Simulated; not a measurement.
An ordered 4-atom cell of MgZrN2 on the rocksalt lattice (R-3m), relaxed with r2SCAN: the symmetry is R-3m (No. 166, trigonal); conventional cell a = 3.214 Å, c = 15.384 Å, 11.47 Å³ an atom. Around Mg lie 6 N at 2.29 Å; around Zr lie 6 N at 2.22 Å; around N lie 3 Zr at 2.22 Å and 3 Mg at 2.29 Å. One-shot G0W0@PBE on a 6×6×6 mesh (contour deformation, no spin-orbit coupling), from a PBE gap of 1.067 eV over the mesh points (the G0W0 gap is indirect on the mesh); the number N of bands summed and the screening cutoff rise together. All values are calculated for a non-magnetic cell, which may be hypothetical.

```tsv
N	cutoff (eV)	1000/N	G0W0 gap (eV)
90	80	11.111	1.620
188	140	5.319	1.762
```

Task: Lay a straight line in 1000/N through these rows.

Result: The slope is -0.0245 eV per unit of 1000/N and the intercept 1.892 eV.

Task: Predict the gap at N = 332 (210 eV).

Result: 1.892 + (-0.0245) × 3.012 = 1.818 eV; the run gives 1.854 eV, +0.036 eV from the line.

Task: With that run's result added, what limit do the last two rows suggest?

Result: Their slope is (1.854 − 1.762)/(3.012 − 5.319) = -0.0399, which meets 1/N = 0 at 1.97 eV, against 1.892 eV from the first line. The slope steepens, so 1/N isn't yet asymptotic and the true limit probably lies higher still; the k mesh isn't extrapolated.

Timing: 3 timed runs behind this (inputs of 4 atoms) took 74 s to 9.8 min of wall time each, on 2 threads of AMD EPYC 9R45 (Zen 5). Launch command: `dft run input.yaml --threads 2 --pin off --max-ram 3686MiB --backend cpu --events-out ev --progress --plain --runs-dir out`. The hosts were shared with other jobs. The program was a development build.
